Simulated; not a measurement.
# In2O3 — quadrupolar parameters

The cell is a structure deposited in the COD whose atoms were relaxed with PBE, the cell held.

```cif
data_In2O3
_symmetry_space_group_name_H-M 'Ia-3'
_symmetry_Int_Tables_number 206
_cell_length_a 10.1200
_cell_length_b 10.1200
_cell_length_c 10.1200
_cell_angle_alpha 90.000
_cell_angle_beta 90.000
_cell_angle_gamma 90.000
loop_
_atom_site_label
_atom_site_type_symbol
_atom_site_symmetry_multiplicity
_atom_site_Wyckoff_symbol
_atom_site_fract_x
_atom_site_fract_y
_atom_site_fract_z
In1 In 8 b 0.2500 0.2500 0.2500
In5 In 24 d 0.9662 0.0000 0.2500
O O 48 e 0.1186 0.1089 0.3453
```

One atom of each set is listed; the run and its k-mesh use a cell of 40 atoms with edges of 8.76, 8.76, 8.76 Å.

All values are calculated (DFT, PBE, plane waves and PAW (field gradients read without the response of the frozen cores, which leaves them typically 4 to 6 % off), scalar-relativistic, 420 eV cutoff, Γ-centred 3×3×3 k-points, Fermi–Dirac smearing 0.02 eV), not measured.

V_zz is the principal component of the electric field gradient with the largest magnitude, η = (V_xx − V_yy)/V_zz and C_Q = eQV_zz/h.

¹¹⁵In: I = 9/2, Q = 772.0 mb; ¹⁷O: I = 5/2, Q = -25.58 mb. Quadrupole moments are those of Pyykkö's year-2017 table.

Question: Which values are expected at the nuclei?

Answer: 

```json
{"site": "In1", "atoms": "4", "first shell": "6 O at 2.18 Å", "V_zz (10²¹ V/m²)": "7.60", "η": "0.00", "C_Q (MHz)": "142"}
{"site": "In5", "atoms": "12", "first shell": "6 O at 2.13–2.23 Å", "V_zz (10²¹ V/m²)": "4.74", "η": "0.92", "C_Q (MHz)": "88.5"}
{"site": "O", "atoms": "24", "first shell": "4 In at 2.13–2.23 Å", "V_zz (10²¹ V/m²)": "-2.57", "η": "0.43", "C_Q (MHz)": "1.59"}
```

An axis of threefold or higher order runs through In1, so V_zz lies along it and η is zero.

At this cell the PBE pressure is 8 GPa, so with PBE the cell would grow if it were relaxed. Without spin–orbit coupling (the program notes it for In) the gradients can shift by some per cent, and by up to a factor of two, as the program warns. The database positions were far from equilibrium, so the relaxed structure may not be the compound's real one.

The run behind this (40 atoms in its input) took 82 s of wall time on one thread of Intel Xeon Platinum 8259CL (Skylake/Cascade Lake), with a peak memory of 1.1 GiB. The command was `dft run input.yaml --threads 1 --pin off --max-ram 3072MiB --backend cpu --events-out ev --progress --plain --runs-dir out`. The host was shared with other jobs. The program was a development build.
